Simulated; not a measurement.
# Charge transition levels of Mg started on an Al site next to a N vacancy in wurtzite AlN

Supercell of 95 atoms (a = 9.341 Å, b = 10.787 Å, c = 9.967 Å, α = 90.00°, β = 90.00°, γ = 90.00°), the single k point (¼, ¼, ¼) without its symmetry partners, the program with PAW and plane waves, without spin–orbit coupling. Each charge state was relaxed with PBEsol; other functionals are single points on PBEsol atoms; where several starts ran, each row takes the lowest. The valence top and gap of the host come from its small cell on a dense mesh, with the band extrema sought between the mesh points, lined up by the mean potential. Energies hold the monopole and alignment terms (assumed dielectric constant 8.5) and put the Fermi level at the host's valence top.

PBEsol (host gap 4.09 eV):

| charge | energy less that of q = +2 (eV) | moment (μB) | nearest atoms to the placed atom or the middle of the vacant sites (Å) |
| --- | --- | --- | --- |
| +2 | 0.000 | 0.0 | N 1.96, N 1.97, N 2.01, Al 2.94 |
| +1 | 0.653 | 1.0 | N 1.99, N 2.00, N 2.04, Al 3.06 |
| 0 | 1.391 | 0.0 | N 2.01, N 2.01, N 2.04, N 3.02 |
| −1 | 5.320 | 1.0 | N 2.03, N 2.03, N 2.07, Al 2.98 |

Q: Where do the PBEsol transition levels lie? A level (q/q′) is [E(q′) − E(q)]/(q − q′).

A: Among the charges computed, from the valence top: (+2/+1) at 0.65 eV; (+1/0) at 0.74 eV; (0/−1) at 3.93 eV.

HSE06 (host gap 5.54 eV):

| charge | energy less that of q = +2 (eV) | moment (μB) | nearest atoms to the placed atom or the middle of the vacant sites (Å) |
| --- | --- | --- | --- |
| +2 | 0.000 | 0 (no spin) | N 1.96, N 1.97, N 2.01, Al 2.94 |
| +1 | 1.392 | 1.0 | N 1.99, N 2.00, N 2.04, Al 3.06 |
| 0 | 2.965 | 0 (no spin) | N 2.01, N 2.01, N 2.04, N 3.02 |
| −1 | 7.827 | 1.0 | N 2.03, N 2.03, N 2.07, Al 2.98 |

Q: Where do the HSE06 transition levels lie? A level (q/q′) is [E(q′) − E(q)]/(q − q′).

A: Among the charges computed, from the valence top: (+2/+1) at 1.39 eV; (+1/0) at 1.57 eV; (0/−1) at 4.86 eV.

Q: By HSE06 the formation energies against the elements at the valence top are 2.45 eV (q = +2), 3.85 eV (q = +1), 5.42 eV (q = 0), 10.28 eV (q = −1). Which of these states is stable with the Fermi level 1.39 eV above the valence top?

A: E(q) + q·E_F gives 5.23 eV (q = +2), 5.24 eV (q = +1), 5.42 eV (q = 0), 8.89 eV (q = −1), so q = +2 (charges beyond the list could lie lower).

A level within a few tenths of an eV of an edge may be shallow, or near the edge only because that functional's gap is too small. A cell of this size at one k point can't place a shallow carrier.

Each state relaxed from few starts and may have missed a lower structure; the structure can change with the charge, also beyond the atoms listed.

The alignment term reaches 0.50 eV here, and the levels are uncertain by a good part of that.

Although Mg on an Al site is by itself an acceptor, its pair with the nitrogen vacancy acts as a donor in the lower part of the gap. The vacancy brings three electrons in Al-derived dangling-bond states and Mg takes up one, which leaves two, probably paired in the lowest vacancy orbital. Removing them gives the +1 and +2 states, so in p-type material the pair would capture holes and compensate the acceptors it was meant to accompany.

The two donor levels lie close together, at 1.39 and 1.57 eV in HSE06. This suggests that lattice relaxation around the emptied vacancy offsets much of the electron repulsion, and the window for q = +1 is too narrow to exclude a direct step from +2 to neutral. Both levels lie further from the valence top than in PBEsol, probably because exact exchange lowers the N 2p band edge. In HSE06 the pair can also trap an electron high in the gap, presumably in a higher vacancy orbital. Whether Mg and the vacancy bind at all would need the energies of the separated defects.

Wall times, where recorded: PBEsol single point (3 runs), 0.7 to 31 s each on 7 to 8 threads, plus one NVIDIA GB300 GPU for one of the runs; PBEsol relaxation (4 runs, 95 atoms), 4.6 to 18 s each on one NVIDIA GB200 or GB300 GPU, with 8 threads; HSE06 single point (8 runs), 6.1 s to 5.6 min each on 2 to 8 threads, plus one NVIDIA GB200 or GB300 or H100 GPU for 6 of the runs. They ran on 2 to 8 threads of AMD EPYC 7R13 or Arm Neoverse V2 (where recorded), plus one NVIDIA GB200 or GB300 or H100 GPU for 11 of the runs. Each time covers all that its run computed. Some machines were shared, and the program was a development build.
